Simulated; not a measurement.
All numbers below come from DFT PBE, scalar-relativistic, plane waves, PAW. Settings: cutoff 420 eV, Γ-centred meshes spaced at most about 0.3 Å⁻¹, and about 0.25 Å⁻¹ or finer for metals (2π included), Gaussian smearing. No spin polarisation.

Each guess is relaxed in cell and atoms at zero pressure, on a coarse mesh first where it starts far from rest and then on a converged one. The steps can't lower the symmetry of the start, but it can rise. Energies are static (0 K, no zero-point motion).

Two unrelaxed guesses for Si₄GePt:

A.

```
Si Ge Pt
1.0
     4.79947    0.00000    0.00000
    -2.39974    4.15647    0.00000
     0.00000    0.00000    4.99563
Si Ge Pt
4 1 1
Direct
  0.33333 0.66667 0.21008
  0.33333 0.66667 0.78992
  0.66667 0.33333 0.78992
  0.66667 0.33333 0.21008
  0.00000 0.00000 0.00000
  0.00000 0.00000 0.50000
```

B.

```
Si Ge Pt
1.0
     0.00000    3.51557    3.51557
     3.51557    0.00000    3.51557
     3.51557    3.51557    0.00000
Si Ge Pt
4 1 1
Direct
  0.87302 0.37566 0.37566
  0.37566 0.37566 0.37566
  0.37566 0.87302 0.37566
  0.37566 0.37566 0.87302
  0.00000 0.00000 0.00000
  0.75000 0.75000 0.75000
```

Task: Where do they end, and which end is lower?

Result: A ends lower, by 177 meV/atom. A: P6/mmm at 16.6 Å³/atom → P6/mmm at 16.2 Å³/atom; B: F-43m at 14.5 Å³/atom → F-43m at 15.9 Å³/atom. The shortest distance is 2.49 Å (Si–Si) in the end of A and 2.55 Å (Si–Si) in the end of B. The end of A holds Si–Si nets (shortest 2.49 Å); in the end of B the shortest Si–Si distance is 2.55 Å, near bonding range too. End of A. Conventional cell: a = 4.312 Å, c = 6.053 Å. Around Si lie 4 Si at 2.49–2.61 Å, 3 Pt at 2.81 Å and 3 Ge at 3.03 Å; around Ge lie 2 Pt at 3.03 Å and 12 Si at 3.03 Å; Pt is surrounded by 12 Si at 2.81 Å and 2 Ge at 3.03 Å. End of B. Conventional cell: a = 7.261 Å. Si has 6 Si at 2.55–2.58 Å, 3 Ge at 3.01 Å and 3 Pt at 3.01 Å; Ge has 12 Si at 3.01 Å and 4 Pt at 3.14 Å; around Pt lie 12 Si at 3.01 Å and 4 Ge at 3.14 Å.

Ends held by symmetry can be saddle points. Neither end is the lowest form computed: that has space group P-6m2 (No. 187) and lies 229 meV/atom below the better end. Even the lowest of the cells shown lies +0.33 eV/atom against the elements. These runs have no spin–orbit coupling, which can matter for Pt. Some structure types and database cells were kept out of the candidates from the start, so a known form may be missing.
